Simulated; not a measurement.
Simulated. Plane-wave DFT: an element X is put into a periodic supercell of the crystal below and the atoms relax. X is one of the candidates, and is told by the neutral defect's formation energy over the elements (uncorrected), its moments where the run had spin, and its relaxed neighbours, eight at most.

```
cell
1.0
     4.3245    0.0000    0.0000
    -2.1623    3.7451    0.0000
     0.0000    0.0000    3.8945
La Cu
1 2
Direct
  0.0000 0.0000 0.0000
  0.3333 0.6667 0.5000
  0.6667 0.3333 0.5000
```

| quantity | value |
| --- | --- |
| host atoms in supercell | 24 |
| functional | PBE |
| wave cutoff | 420 eV |
| k mesh | 3, 3, 3 |
| k shift | 0, 0, 0 mesh steps |
| gaussian smearing | 0.05 eV |
| start displacement | 0 angstrom |
| electrons started on | no chosen atoms |
| candidate elements | H, S, Ti, Nb, In, Bi |
| found formation energy | 0.1 eV |
| found largest move from host sites | 0.099 angstrom |

```json
{"supercell vector": "A", "supercell times a (host cell vectors)": "0", "supercell times b (host cell vectors)": "0", "supercell times c (host cell vectors)": "-2"}
{"supercell vector": "B", "supercell times a (host cell vectors)": "-2", "supercell times b (host cell vectors)": "0", "supercell times c (host cell vectors)": "0"}
{"supercell vector": "C", "supercell times a (host cell vectors)": "2", "supercell times b (host cell vectors)": "2", "supercell times c (host cell vectors)": "0"}
```

| change element | change kind | change place a (host cell vectors) | change place b (host cell vectors) | change place c (host cell vectors) |
| --- | --- | --- | --- | --- |
| X | on Cu | -0.6667 | 0.6667 | -0.5 |

```json
{"found neighbour element": "Cu", "found neighbour distance (angstrom)": "2.595"}
{"found neighbour element": "Cu", "found neighbour distance (angstrom)": "2.595"}
{"found neighbour element": "Cu", "found neighbour distance (angstrom)": "2.595"}
```

Q: Which element is X?

A: In.

Caveats: the atoms kept the symmetry of the start, so a distorted state could lie lower; the supercell is small.

Wall times: PBE single point (24 atoms), 7.9 s; PBE cell relaxation (3 atoms), 8.9 s; PBE relaxation (24 atoms), 1.9 min. They ran on 8 threads of Arm Neoverse V1. Launch command: `dft run input.yaml --threads 8 --pin off --max-ram 14336MiB --backend cpu --events-out ev --progress --plain --runs-dir out`. This isn't a like-for-like benchmark. The machines were shared, and the program was a development build.
